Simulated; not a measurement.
Input and output of a band-structure calculation on a 12-atom cell of Mg₃CdF₈ built on the fluorite structure (relaxed group Cmmm) (PBE). The geometry is the r2SCAN minimum.

```yaml
crystal:
  lattice:
    - [3.5621955375, -5.0799741552, 0.0]
    - [3.5621955375, 5.0799741552, 0.0]
    - [0.0, 0.0, 3.5653880157]
  atoms:
    - { symbol: Mg, position: [0.0, 0.5, 0.0] }
    - { symbol: F, position: [0.3915460777, 0.1330330415, 0.5] }
    - { symbol: F, position: [0.1330330415, 0.3915460777, 0.5] }
    - { symbol: Mg, position: [0.5, 0.5, 0.5] }
    - { symbol: F, position: [0.8602686837, 0.1397313163, 0.0] }
    - { symbol: F, position: [0.6205171134, 0.3794828866, 0.0] }
    - { symbol: Cd, position: [0.0, 0.0, 0.5] }
    - { symbol: F, position: [0.3794828866, 0.6205171134, 0.0] }
    - { symbol: F, position: [0.1397313163, 0.8602686837, 0.0] }
    - { symbol: Mg, position: [0.5, 0.0, 0.0] }
    - { symbol: F, position: [0.8669669585, 0.6084539223, 0.5] }
    - { symbol: F, position: [0.6084539223, 0.8669669585, 0.5] }
kpoints:
  mp_grid: { grid: [4, 4, 8] }
  band_path:
    path:
      - [[0.0, 0.0, 0.0], [-0.5, 0.5, -4.419854562777e-34], [-0.3729284805623, 0.6270715194377, 4.468768350593e-19]]
      - [[0.3729284805623, 0.3729284805623, 1.311490567159e-18], [0.0, 0.0, 0.0], [-6.992658124399e-36, -1.301151739068e-35, 0.5], [0.3729284805623, 0.3729284805623, 0.5]]
      - [[-0.3729284805623, 0.6270715194377, 0.5], [-0.5, 0.5, 0.5], [-0.5, 0.5, -4.419854562777e-34]]
      - [[0.0, 0.0, 0.0], [3.829493107241e-17, 0.5, 8.791837011091e-19], [3.917232372157e-17, 0.5, 0.5], [-6.992658124399e-36, -1.301151739068e-35, 0.5], [-0.5, 0.5, 0.5]]
    npoints: 10
hamiltonian:
  xc: pbe
scf:
  occupations: { method: fermi_dirac, width: 0.02 }
  n_extra_bands: 7
output:
  forces: true
  stress: true
  eigenvalues: true
```

In the abridged output below, numbers in square brackets stand for lines, or ends of lines, that were taken out.
```
Pseudopotential: Mg, paw, valence charge 10, recommended cutoff 420 eV (normal)
Pseudopotential: F, paw, valence charge 7, recommended cutoff 420 eV (normal)
Pseudopotential: Cd, paw, valence charge 20, recommended cutoff 420 eV (normal)
Functional definition: PBE
Crystal: 12 atoms, lattice volume = 129.038 Å³
Basis set: ecut = 420 eV, 2501 PW (Γ)
Bands: 60, of which v1, the nominal top of the filled ones, is band 53 counted from 1 (52 counted from 0)
Symmetry: 8 space group operations
Space group: Cmmm (ITA 65)
k-points: 35 of 128
NSCF: frozen V_eff on 114 k-points
SCF converged after 6 iterations
Free energy (F): -20507.006388 eV
[1]
--- Per-component energies (eV) ---
  E_band       = -1625.435411
  E_kinetic    = 2402.704901
  E_local      = -11744.335094
  E_nonlocal   = 909.956217
  E_hartree    = 4564.718986
  E_xc         = -907.449030
  E_vxc        = -1159.186156
  E_paw        = -6571.873326
  E_vpaw       = -1164.024820
  E_ewald      = -9160.745627
--- Forces (eV/Å), atoms counted from 1 ---
[2]
--- Stress (GPa, compression-positive) ---
        5.347923       0.000000       0.000000
        0.000000       5.363385       0.000000
        0.000000       0.000000       5.255676
  P = ⅓ Tr σ = 5.3223 GPa (53.223 kbar)
--- Band table (eV; the first three rows and the last of 35) ---
[3]
```

The rows of the band table are 0: (0, 0, 0) = Γ, 1: (0, 0, 1/8), 2: (0, 0, 1/4), 34: (-1/2, -1/2, -1/2) = T.

Q: Fill in the blanks. They hold the Fermi energy and the band table, the forces.

A:
```
[1]
Fermi energy:    7.439743 eV
[2]
  atom   1  Mg      0.00000      0.00000      0.00000
  atom   2  F       0.04898    -0.03840      0.00000
  atom   3  F       0.04898      0.03840      0.00000
  atom   4  Mg      0.00000      0.00000      0.00000
  atom   5  F       0.00000      0.07357      0.00000
  atom   6  F       0.00000    -0.00617      0.00000
  atom   7  Cd      0.00000      0.00000      0.00000
  atom   8  F       0.00000      0.00617      0.00000
  atom   9  F       0.00000    -0.07357      0.00000
  atom  10  Mg      0.00000      0.00000      0.00000
  atom  11  F     -0.04898    -0.03840      0.00000
  atom  12  F     -0.04898      0.03840      0.00000
[3]
  k-point 0: bands = […, 4.1736, 4.2128, 4.2906, 4.7022, 4.8206, 4.8975, 9.8505, 14.2334, 14.9136, 15.5204, …]
  k-point 1: bands = […, 4.1920, 4.1955, 4.2325, 4.5506, 4.7802, 4.8972, 10.1874, 14.3580, 15.0687, 15.7407, …]
  k-point 2: bands = […, 4.2682, 4.3713, 4.4699, 4.5324, 4.6978, 4.8883, 11.0214, 14.6288, 15.5270, 16.2654, …]
  k-point 34: bands = […, 4.5728, 4.6619, 4.8254, 4.8272, 4.8698, 4.9007, 12.8288, 14.4603, 15.8737, 16.0808, …]
```
The trailing digits, and the zero of the energies, depend on the potentials and thresholds.

Wall time 4.6 s on 1 × NVIDIA H100 80GB HBM3 with 2 threads of AMD EPYC 7R13 Processor (Zen 3), on a shared host, load about 1.1 per core; peak host memory 1.3 GiB.

No spin polarisation. The prototype was imposed, so other structures may be more stable.

Spin-orbit coupling is left out.
